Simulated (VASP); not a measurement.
Here is a VASP 6.6.1 calculation.

File INCAR:

```
SYSTEM = BeSe
PREC = Accurate
ENCUT = 520
EDIFF = 1E-6
ISMEAR = 0
SIGMA = 0.02
LREAL = .FALSE.
LASPH = .TRUE.
NELM = 100
ALGO = Normal
ISIF = 2
LWAVE = .FALSE.
LCHARG = .FALSE.
GGA = PE
NBANDS = 16
```

KPOINTS

```
regular mesh
0
G
  9 9 4
  0 0 0
```

Contents of POSCAR:

```
BeSe
1.0
    3.6508817170      0.0000000000      0.0000000000
   -1.8254408585      3.1617563132      0.0000000000
    0.0000000000      0.0000000000      6.0168540250
Be Se
2 2
Direct
    0.3333333333      0.6666666667      0.9370545177
    0.6666666667      0.3333333333      0.4370545177
    0.6666666667      0.3333333333      0.0629454823
    0.3333333333      0.6666666667      0.5629454823
```

Potentials or basis: VASP PAW PBE potentials, release 64 (Be, Se).

Run with:

```bash
$ cat potpaw_PBE.64/Be/POTCAR potpaw_PBE.64/Se/POTCAR > POTCAR
$ mpirun -np 1 vasp_std > vasp.out
```

(1) Estimate the pressure.

(2) What does it give for the band gap on the k mesh?

(3) Estimate the largest force.

## Answers

(1) 0.2 GPa.

(2) 3.32 eV, indirect (least direct gap 3.95 eV).

(3) 0.007 eV/Å.

Caveat: an odd mesh through Γ misses points on the zone boundary, where band edges often lie.

The PBE single point behind this (4 atoms in its input) took 41 s on one MPI rank of Intel Xeon Platinum 8259CL (Skylake/Cascade Lake). The host was shared with other jobs, which can slow a run.
